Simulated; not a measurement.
**Density of states of NiO**

```
Ni O
1.0
     0.00000    2.10848    2.10848
     2.10848    0.00000    2.10848
     2.10848    2.10848    0.00000
Ni O
1 1
Direct
  0.00000 0.00000 0.00000
  0.50000 0.50000 0.50000
```

The cell was built from the rocksalt type and relaxed in the same program, and has space group Fm-3m; it needn't be a known or the stable phase.

Semilocal functionals without U often leave such compounds metallic or with too small a gap, and the real magnetic order may differ.

Other magnetic orders may lie lower; this is the state that the run reached.

All numbers below come from DFT, PBE, all-electron LAPW, scalar-relativistic.

Settings: a Γ-centred 16×16×16 k mesh, Fermi–Dirac smearing of 0.03 eV, basis error target 1 meV/atom, spin-polarised from start moments Ni1 1.5 μB, ending with a cell moment of 1.85 μB.

States per eV and cell, averaged over 0.4 eV, from -8.2 to 5.6 eV, with energies (bin centres) from the Fermi level; empty bins are left out. The partial columns, the largest 3 alone, are projections on Löwdin-orthogonalised atomic shells (those that the program's projection atoms carry: the occupied ones and, for some elements, an empty d or f shell; other empty shells have no column), summed over atoms of an element and both spins. Weights on diffuse s and p shells depend on that basis and aren't pure angular character.

```tsv
E (eV)	spin-up	spin-down	Ni 3d	O 2p	Ni 4s
-8.1	0.01	0.00	0.00	0.00	0.00
-7.7	0.17	0.01	0.03	0.12	0.04
-7.3	0.41	0.16	0.09	0.38	0.10
-6.9	1.02	0.34	0.21	0.93	0.19
-6.5	0.59	0.86	0.19	1.06	0.16
-6.1	0.37	0.72	0.16	0.81	0.08
-5.7	2.01	0.23	0.84	1.32	0.03
-5.3	1.25	0.56	0.59	1.16	0.02
-4.9	0.79	0.76	0.47	1.04	0.02
-4.5	0.54	1.82	0.69	1.62	0.01
-4.1	0.24	1.13	0.37	0.98	0.01
-3.7	0.08	0.60	0.17	0.49	0.00
-3.3	0.07	0.21	0.11	0.16	0.00
-2.9	0.61	0.08	0.57	0.11	0.00
-2.5	2.27	0.09	2.20	0.11	0.01
-2.1	2.34	0.28	2.42	0.17	0.01
-1.7	3.46	0.76	3.64	0.49	0.05
-1.3	1.50	1.45	2.36	0.54	0.02
-0.9	0.85	3.47	3.71	0.56	0.02
-0.5	0.74	1.48	1.69	0.50	0.02
-0.1	0.65	0.26	0.56	0.34	0.00
0.3	0.02	0.90	0.80	0.08	0.01
0.7	0.00	1.16	0.96	0.13	0.02
1.1	0.00	0.93	0.71	0.17	0.02
1.5	0.00	0.81	0.58	0.20	0.01
1.9	0.01	0.74	0.50	0.22	0.01
2.3	0.02	0.21	0.13	0.07	0.01
2.7	0.02	0.02	0.00	0.01	0.02
3.1	0.03	0.02	0.00	0.01	0.03
3.5	0.04	0.03	0.00	0.01	0.04
3.9	0.05	0.04	0.00	0.02	0.05
4.3	0.07	0.05	0.00	0.03	0.06
4.7	0.09	0.06	0.00	0.03	0.08
5.1	0.12	0.08	0.00	0.04	0.11
5.5	0.18	0.12	0.00	0.06	0.15
```

Task: Which of the resolved shells contributes most within 0.3 eV of the Fermi level?

Result: Ni 3d, with 68 % of all states there; O 2p follows with 30 %.

Task: Where is the centre of the filled Ni 3d states between -14 eV and the top of the filled states?

Result: -2.21 eV from the Fermi level.

Cost: the run behind this (2 atoms in its input) took 64 s (wall time) on one thread (processor not recorded). The program was a development build.
